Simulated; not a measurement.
Input file of a DFT run on LaN with the program:

```yaml
crystal:
  lattice:
    - [3.4942869068, 0.0, 0.0]
    - [-1.7471434534, 3.0261412294, 0.0]
    - [0.0, 0.0, 3.1831971222]
  atoms:
    - { symbol: La, position: [0.0, 0.0, 0.0] }
    - { symbol: "N", position: [0.6666666667, 0.3333333333, 0.5] }
basis:
  ecutwfc: 420
  ecutrho_ratio: 4
kpoints:
  mp_grid: { grid: [10, 10, 10] }
hamiltonian:
  xc: pbesol
scf:
  occupations: { method: gaussian, width: 0.05 }
output:
  forces: true
  stress: true
  eigenvalues: true
relax:
  f_tol: 0.01
  max_steps: 40
  cell: { stress_tol: 0.1, fix: [volume] }
```

The start was a prototype's sites filled with these elements. The Crystallography Open Database lists the compound in space group Fm-3m (rock salt), so this is a trial structure.

Predict the main results.

Energy lowered by 0.0 meV/atom, pressure 2.5 GPa, gap on the mesh zero (metallic) (PBEsol, scalar-relativistic).

What the program printed, in part:

```
Pseudopotentials: kind: paw
Pseudopotential: La, paw, valence charge 11, recommended cutoff 420 eV (normal), La.paw
Pseudopotential: N, paw, valence charge 5, recommended cutoff 420 eV (normal), N.paw
Crystal: 2 atoms, lattice volume = 33.660 Å³
Basis set: ecut = 420 eV, 641 PW (Γ), exchange–correlation on 48×48×48 points (8 copies of the dense FFT grid, shifted against one another)
Bands: 12, of which v1, the nominal top of the filled ones, is band 8 counted from 1 (7 counted from 0)
Symmetry: 12 space group operations
Space group: P-6m2 (ITA 187), of the structure as read, at distance tolerance 3.2e-5 Å
k-points: 84 of 1000 (time reversal used)
Initial density: superposition of atomic densities (neutral atoms: chi_scale 0, normalization atom), corrected by the library's trained network
Initial wavefunctions: pseudopotential atomic-orbital guess
Functional: x = pbesol(κ = 0.804, μ = 0.12346), c = pbesol(β = 0.046)
```

```
SCF iter   1: F=—  HF=-6542.027336 eV  |F-HF|=—  |Δ(HF+E_count)|=         —  Δρ=1.05e-2  dr2=3.70e-2
SCF iter   2: F=—  HF=-6542.022491 eV  |F-HF|=—  |Δ(HF+E_count)|=   4.84e-3  Δρ=4.59e-3  dr2=6.51e-3
SCF iter   3: F=—  HF=-6542.021915 eV  |F-HF|=—  |Δ(HF+E_count)|=   5.76e-4  Δρ=8.12e-4  dr2=2.10e-4
SCF iter   4: F=—  HF=-6542.021894 eV  |F-HF|=—  |Δ(HF+E_count)|=   2.08e-5  Δρ=1.14e-4  dr2=2.39e-6
SCF iter   5: F=—  HF=-6542.021890 eV  |F-HF|=—  |Δ(HF+E_count)|=   4.62e-6  Δρ=1.29e-5  dr2=3.08e-8
SCF iter   6: F=-6542.021890 eV  HF=-6542.021890 eV  |F-HF|=1.50e-9  |Δ(HF+E_count)|=   2.82e-9  Δρ=3.20e-6  dr2=2.81e-9
SCF 1 converged in 6 iterations: F = -6542.021890 eV  dr2 = 2.81e-9
relax step   1: F+E_penalty+E_count = -6542.02188968 eV  Δ(F+E_penalty+E_count) = +0.000e0 eV  max|allowed force component| = 9.714e-17 eV/Å  Δτ_max = 0.0000 Å  P = +2.524 GPa  Ω = 33.660 Å³  fix = [volume]  reactions: volume +2.524 GPa  (6 SCF iters, dr2 threshold 1.00e-7 eV, accepted)
SCF iter   1: F=—  HF=-6542.021232 eV  |F-HF|=—  |Δ(HF+E_count)|=         —  Δρ=6.72e-4  dr2=1.75e-4
SCF iter   2: F=—  HF=-6542.021198 eV  |F-HF|=—  |Δ(HF+E_count)|=   3.43e-5  Δρ=5.54e-4  dr2=1.21e-4
...
SCF 2 converged in 6 iterations: F = -6542.021176 eV  dr2 = 2.53e-9
SCF 3 converged in 7 iterations: F = -6542.021950 eV  dr2 = 1.21e-11
...
SCF iter   1: F=—  HF=-6542.021947 eV  |F-HF|=—  |Δ(HF+E_count)|=         —  Δρ=6.15e-6  dr2=1.06e-9
SCF iter   2: F=—  HF=-6542.021942 eV  |F-HF|=—  |Δ(HF+E_count)|=   5.25e-6  Δρ=3.09e-6  dr2=2.67e-10
SCF iter   3: F=-6542.021942 eV  HF=-6542.021942 eV  |F-HF|=3.64e-12  |Δ(HF+E_count)|=   1.51e-9  Δρ=5.94e-7  dr2=5.33e-11
SCF 4 converged in 3 iterations: F = -6542.021942 eV  dr2 = 5.33e-11
```

```
SCF converged after 3 iterations
Free energy (F): -6542.021942 eV
E sigma→0 (E₀):  -6542.021778 eV
Entropy (-TS):   -0.000328 eV (-0.164 meV/atom)
Fermi energy:    13.541664 eV
--- Per-component energies (eV) ---
  E_band       = 26.182395
  E_kinetic    = 324.258610
  E_local      = -382.543816  (includes V_loc(G=0)·N_el)
  E_nonlocal   = 144.185367
  E_hartree    = 125.215856
  E_xc         = -199.553652
  E_vxc        = -225.490592  (∫ρ·V_xc dr)
  E_paw        = -5451.730401  (= ΣΔE_a)
  E_vpaw       = -84.659119  (= ΣTr[D̂ρ^β])
  E_aug_tail   = 0.000091  (compensation charges beyond the density's cutoff)
  E_ewald      = -1102.051277
  E_core_change = 0.197608  (= ΣΔE_core)
  E_smearing   = -0.000328  (= −TS)
--- Forces (eV/Å), atoms counted from 1 ---
  atom   1  La     0.00000000     0.00000000     0.00000000
  atom   2  N      0.00000000     0.00000000     0.00000000
--- Stress (GPa, compression-positive) ---
        2.491608       0.000000       0.000000
        0.000000       2.491608       0.000000
        0.000000       0.000000       2.498189
  P = ⅓ Tr σ = 2.4938 GPa (24.938 kbar)
--- Relaxed structure (3 steps of the walk, 2 accepted, 1 SCFs on fresh bases) ---
  F+E_penalty+E_count = -6542.02194206 eV   max|allowed force component| = 3.007e-17 eV/Å   (the final SCF, on the basis selected at the relaxed cell)
  cell:  # Å, volume = 33.6598 Å³
    - [3.49227, 0.00000, 0.00000]
    - [-1.74613, 3.02439, 0.00000]
    - [0.00000, 0.00000, 3.18688]
  atoms:
    - { symbol: La, position: [0.00000, 0.00000, 0.00000] }
    - { symbol: N, position: [0.66667, 0.33333, 0.50000] }
```

These numbers lack spin–orbit coupling.

Wall times with 2 atoms in the input: PBEsol single point, 7.7 s; PBEsol fixed-volume relaxation, 7.8 s. They ran on 4 threads (processor not recorded). Each time covers all that its run computed. The program was a development build.
